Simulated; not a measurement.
**TaSe2: what a guessed cell relaxes into**

Where does this trial cell of TaSe2 go when cell and atoms are let free?

Computed with an electronic-structure code (DFT PBE, scalar-relativistic, plane waves, PAW, unless a step's input says otherwise).

2 further runs of the same task are left out: 1 that didn't finish, 1 set aside as unsound or not needed.

**1. The structure to begin with**

Symmetry: P4/mmm, No. 123, tetragonal system. The conventional cell has a = 3.823 Å, b = 3.823 Å, c = 5.406 Å, α = 90.00°, β = 90.00°, γ = 90.00°. Around Ta (site symmetry 4/mmm) lie 6 Se at 2.70 Å. Around Se (site symmetry 4/mmm) lie 2 Ta at 2.70 Å. Se (site symmetry 4/mmm) has 4 Ta at 2.70 Å as nearest neighbours.

Structure file:

```
Ta Se
1.0
     3.82262    0.00000    0.00000
     0.00000    3.82262    0.00000
     0.00000    0.00000    5.40600
Ta Se
1 2
Direct
  0.00000 0.00000 0.00000
  0.00000 0.00000 0.50000
  0.50000 0.50000 0.00000
```

Recipe of the guess: ordered vacancies on the cation sites of rock salt (P4/mmm, No. 123). Lengths come from tabulated atomic sizes and are only a guess.

**2. The guess as it stands, on a coarse mesh**

input.yaml reads:

```yaml
crystal:
  lattice:
    - [3.82261926, 0.0, 0.0]
    - [0.0, 3.82261926, 0.0]
    - [0.0, 0.0, 5.406]
  atoms:
    - { symbol: Ta, position: [0.0, 0.0, 0.0] }
    - { symbol: Se, position: [0.0, 0.0, 0.5] }
    - { symbol: Se, position: [0.5, 0.5, 0.0] }
basis:
  ecutwfc: 420
kpoints:
  mp_grid: { grid: [4, 4, 4] }
hamiltonian:
  xc: pbe
scf:
  occupations: { method: gaussian, width: 0.1 }
  lower_state_search: "off"
output:
  forces: true
  stress: true
  eigenvalues: true
```

The run is started by

```bash
$ dft run input.yaml --threads 1 --pin off --max-ram 2048MiB --backend cpu --events-out ev --progress --plain --runs-dir out
```

Further runs follow: spin check on a coarse mesh; coarse relaxation; relaxation on the finer mesh.

Before running it: what results should come out? Wanted: conventional cell; volume; energy over the elements; gap on the mesh.

**Answer**, as computed:

```
                              quantity                                                                      value
symmetry at the end (tolerance 0.05 Å)                                               space group P4/mmm (No. 123)
                     conventional cell  a = 3.720 Å, b = 3.720 Å, c = 4.976 Å, α = 90.00°, β = 90.00°, γ = 90.00°
                                volume                                                              22.95 Å³/atom
              energy over the elements                                                              -0.32 eV/atom
                       gap on the mesh                                                               none (metal)
```

What this shows: The space group P4/mmm (No. 123) is kept, and the volume per atom shrinks by 12.8 % from the first guess. A negative formation energy is needed for stability but isn't enough; other structures and compounds were not set against it here. No finished test with a distortion of lower symmetry is shown, so the end may be a saddle point. The runs treat Ta without spin-orbit coupling. A spin-polarised run here lost its starting moments, which speaks against magnetism, though one start doesn't rule it out. Other magnetic orders were not searched.

Wall time of the runs with 3 atoms in the input, where recorded: PBE single point (3 runs), 2.7 to 14 s each; PBE cell relaxation (3 runs), 13 to 68 s each. They ran on one thread of Arm Neoverse V1. Each time covers all that its run computed. The hosts were shared with other jobs. The program was a development build.
